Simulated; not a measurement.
input.yaml

```yaml
crystal:
  lattice:
    - [-1.607076888, 1.607076888, 1.607076888]
    - [1.607076888, -1.607076888, 1.607076888]
    - [1.607076888, 1.607076888, -1.607076888]
  atoms:
    - { symbol: Al, position: [0.0, 0.0, 0.0] }
hamiltonian:
  xc: pbesol
  pseudopotentials:
    kind: paw
    paw:
      Al: "pseudopotentials/Al.paw"
basis:
  ecutwfc: 420
  fft_grid_basis: typed
kpoints:
  mp_grid: { grid: [22, 22, 22], shift: [0, 0, 0] }
magnetization:
  spin_polarized: false
scf:
  occupations: { method: fermi_dirac, width: 0.1 }
```

Output

```
Warning: the record states the generating functional pbe (its physics header spells it `PBE`), which answers neither for hamiltonian.xc's functional nor for the pbesol family's — results may be inconsistent (PPs are generated against a specific XC)
Engine: dft, aarch64-unknown-linux-gnu
Pseudopotentials: kind: paw
Pseudopotential: Al, paw, valence charge 3, recommended cutoff 420 eV (normal) 
Functional definition: PBEsol
  exchange = pbesol_x
  correlation = pbesol_c
Crystal: 1 atoms, lattice volume = 16.602 Å³
Basis set: ecut = 420 eV, 321 PW (Γ)
Bands: 6, of which v1, the nominal top of the filled ones, is band 2 counted from 1 (1 counted from 0)
Symmetry: 48 space group operations
Space group: Im-3m (ITA 229), of the structure as read, at distance tolerance 2.6e-5 Å
k-points: 328 of 10648
Non-local potential: Al, projectors of the file, l = 0: 2, l = 1: 2, l = 2: 1
PAW form: soft (Blöchl's): semilocal exchange-correlation on the pseudo side does not see the compensation charge
PAW frozen core: Al, regenerated for the run's functional, and the local potential with it (the file was generated under x = pbe(κ = 0.804, μ = 0.2195149727645171), c = pbe(β = 0.06672455060314922))
PAW one-centre angular grid: Al, 110 points (default); XC on 64 Gauss nodes
Initial density: superposition of atomic densities (neutral atoms: chi_scale 0, normalization atom), corrected by the library's trained network
Initial wavefunctions: pseudopotential atomic-orbital guess
Functional: x = pbesol(κ = 0.804, μ = 0.12345679012345678), c = pbesol(β = 0.046)
SCF iter   1: F=—  HF=-524.457753 eV  |F-HF|=—  |Δ(HF+E_count)|=         —  Δρ=4.84e-4  dr2=1.96e-5  ethr=1.77e-3  ⟨swp⟩=4.7  Hψ=17213  notcnv=0
SCF iter   2: F=—  HF=-524.457748 eV  |F-HF|=—  |Δ(HF+E_count)|=   5.06e-6  Δρ=2.37e-4  dr2=4.18e-6  ethr=6.54e-7  ⟨swp⟩=1.9  Hψ=4989  notcnv=0
iter 3 did not close the SCF: its close was put off for the readings that it lacked (scf_convergence_deferred on its scf_iter line)
SCF iter   3: F=-524.457747 eV  HF=-524.457747 eV  |F-HF|=3.82e-9  |Δ(HF+E_count)|=   6.69e-7  Δρ=1.54e-5  dr2=2.94e-8  ethr=1.39e-7  ⟨swp⟩=2.2  Hψ=2425  notcnv=0
iter 4 did not close the SCF: its close was put off for the readings that it lacked (scf_convergence_deferred on its scf_iter line)
SCF iter   4: F=-524.457747 eV  HF=-524.457747 eV  |F-HF|=1.85e-10  |Δ(HF+E_count)|=   2.52e-9  Δρ=1.79e-6  dr2=3.52e-10  ethr=9.81e-10  ⟨swp⟩=1.4  Hψ=2064  notcnv=0
iter 5 did not close the SCF: its close was put off for the readings that it lacked (scf_convergence_deferred on its scf_iter line)
SCF iter   5: F=-524.457747 eV  HF=-524.457747 eV  |F-HF|=1.43e-11  |Δ(HF+E_count)|=  1.59e-10  Δρ=2.99e-7  dr2=1.44e-11  ethr=1.17e-11  ⟨swp⟩=2.0  Hψ=2453  notcnv=0
SCF iter   6: F=-524.457747 eV  HF=-524.457747 eV  |F-HF|=2.27e-13  |Δ(HF+E_count)|=  1.30e-11  Δρ=1.68e-8  dr2=4.59e-14  ethr=1.00e-12  ⟨swp⟩=1.0  Hψ=4796  notcnv=0
SCF 1 converged in 6 iterations: F = -524.457747 eV  dr2 = 4.59e-14
SCF converged after 6 iterations
Free energy (F): -524.457747 eV
Harris-Foulkes:  -524.457747 eV  (|F-HF|=2.27e-13)
Internal energy: -524.444409 eV  (E = F + TS)
E sigma→0 (E₀):  -524.451078 eV
Entropy (-TS):   -0.013339 eV (-13.339 meV/atom)
Fermi energy:    7.825362 eV
--- Per-component energies (eV) ---
  E_band       = 10.329680
  E_kinetic    = 22.666861
  E_local      = 9.688265  (includes V_loc(G=0)·N_el)
  E_nonlocal   = 10.539035
  E_hartree    = 0.064172
  E_xc         = -39.352948
  E_vxc        = -29.079176  (∫ρ·V_xc dr)
  E_paw        = -454.700778  (= ΣΔE_a)
  E_vpaw       = -3.613647  (= ΣTr[D̂ρ^β])
  E_aug_tail   = -0.000002  (compensation charges beyond the density's cutoff)
  E_ewald      = -73.368152
  E_core_change = 0.019139  (= ΣΔE_core)
  E_smearing   = -0.013339  (= −TS)
  E_closure    = 0.000000  (closes the sum)
  Σ components = -524.457747   (vs F -524.457747, Δ=0.00e0)
```

Timing: the run behind this took 1.1 s of wall time on 2 threads of Arm Neoverse V1. The host was shared with other jobs. The program was a development build.
